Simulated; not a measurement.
**Si₄BW: competing structures**

Computed with DFT PBE, scalar-relativistic, plane waves, PAW. Settings: cutoff 420 eV, Γ-centred meshes spaced at most about 0.3 Å⁻¹, and about 0.25 Å⁻¹ or finer for metals (2π included), Gaussian smearing. No spin polarisation.

Energies over the elements count from the elements' standard structures at the same level, with no fitted energy shifts.

These are static total energies at zero pressure. The comparison covers the computed candidates alone. Spin–orbit coupling, which can matter for W, is left out.

Invented guesses were relaxed alike, and ends that match in structure were merged. ΔE counts from the first row. Coordination counts Si or W atoms around B (for each partner element, those within 1.25 times its shortest distance or 1.15 times the sum of covalent radii, where it is the nearest in units of that sum or under 1.3; a plus sign parts groups by distance over the sum of covalent radii; the shortest distance is added where it exceeds 1.18 times the sum of covalent radii). The ends were matched against large subsets of the Crystallography Open Database and the Materials Project, so a missing match doesn't prove that a structure is unreported.

| # | reached from | type and space group | atoms | Å³/atom | coordination | ΔE (meV/atom) | gap on mesh (eV) | in databases |
| --- | --- | --- | --- | --- | --- | --- | --- | --- |
| 1 | a relaxed cell, shaken at random and relaxed again | P4/m (No. 83) | 6 | 14.4 | B 4 | 0 | 0.00 | no match |
| 2 | Mg4SiGe type (P4/mmm) | P4/mmm (No. 123) | 6 | 13.9 | B 8 | 114 | 0.00 | no match |
| 3 | random cell | P4/mmm (No. 123) | 6 | 15.8 | B 4 | 244 | 0.00 | no match |
| 4 | random cell | P6/mmm (No. 191) | 6 | 13.3 | B 2 | 314 | 0.00 | no match |
| 5 | random cell | I4/mmm (No. 139) | 6 | 14.6 | B 2+4 | 626 | 0.00 | no match |
| 6 | GdLuAl4 type (F-43m) | F-43m (No. 216) | 6 | 13.1 | B 4 from 2.9 Å | 668 | 0.00 | no match |
| 7 | RbAlF4 type (P4/mmm) | P4/mmm (No. 123) | 6 | 15.4 | B 4+2 | 932 | 0.00 | no match |

The lowest: Space group P4/m (No. 83), tetragonal, a = 5.671 Å, c = 2.677 Å. Around Si lie 1 B at 2.11 Å, 1 Si at 2.39 Å and 2 W at 2.59 Å; B is surrounded by 4 Si at 2.11 Å and 2 B at 2.68 Å; W has 8 Si at 2.59 Å and 2 W at 2.68 Å. Its energy over the elements is +0.25 eV/atom. A positive value: parting into the elements would lower its energy. An observed structure of this formula, if there is one, may be missing.

```cif
data_structure
_symmetry_space_group_name_H-M 'P4/m'
_symmetry_Int_Tables_number 83
_cell_length_a 5.6710
_cell_length_b 5.6710
_cell_length_c 2.6772
_cell_angle_alpha 90.000
_cell_angle_beta 90.000
_cell_angle_gamma 90.000
_cell_volume 86.10
loop_
_atom_site_label
_atom_site_type_symbol
_atom_site_symmetry_multiplicity
_atom_site_Wyckoff_symbol
_atom_site_fract_x
_atom_site_fract_y
_atom_site_fract_z
_atom_site_occupancy
Si1 Si 4 j 0.85807 0.34480 0.00000 1
B1 B 1 a 0.00000 0.00000 0.00000 1
W1 W 1 d 0.50000 0.50000 0.50000 1
```

The second: Space group P4/mmm (No. 123), tetragonal, a = 3.770 Å, c = 5.889 Å. Si has 2 B at 2.26 Å, 1 Si at 2.49 Å, 2 W at 2.54 Å and 4 Si at 2.67 Å; around B lie 8 Si at 2.26 Å; W has 8 Si at 2.54 Å. Counting Si or W atoms around B, the first has B 4 and the second has B 8. The first and the second both hold Si–Si pairs. Shaken at random and relaxed again, row 3 falls into row 1, 244 meV/atom lower, so it is a saddle point or a shallow minimum. Cells without such a test can be saddle points.

```cif
data_structure
_symmetry_space_group_name_H-M 'P4/mmm'
_symmetry_Int_Tables_number 123
_cell_length_a 3.7699
_cell_length_b 3.7699
_cell_length_c 5.8891
_cell_angle_alpha 90.000
_cell_angle_beta 90.000
_cell_angle_gamma 90.000
_cell_volume 83.70
loop_
_atom_site_label
_atom_site_type_symbol
_atom_site_symmetry_multiplicity
_atom_site_Wyckoff_symbol
_atom_site_fract_x
_atom_site_fract_y
_atom_site_fract_z
_atom_site_occupancy
Si1 Si 4 i 0.50000 0.00000 0.71160 1
B1 B 1 d 0.50000 0.50000 0.50000 1
W1 W 1 a 0.00000 0.00000 0.00000 1
```

Some types were kept out of the candidates beforehand, so the set may lack a known form.
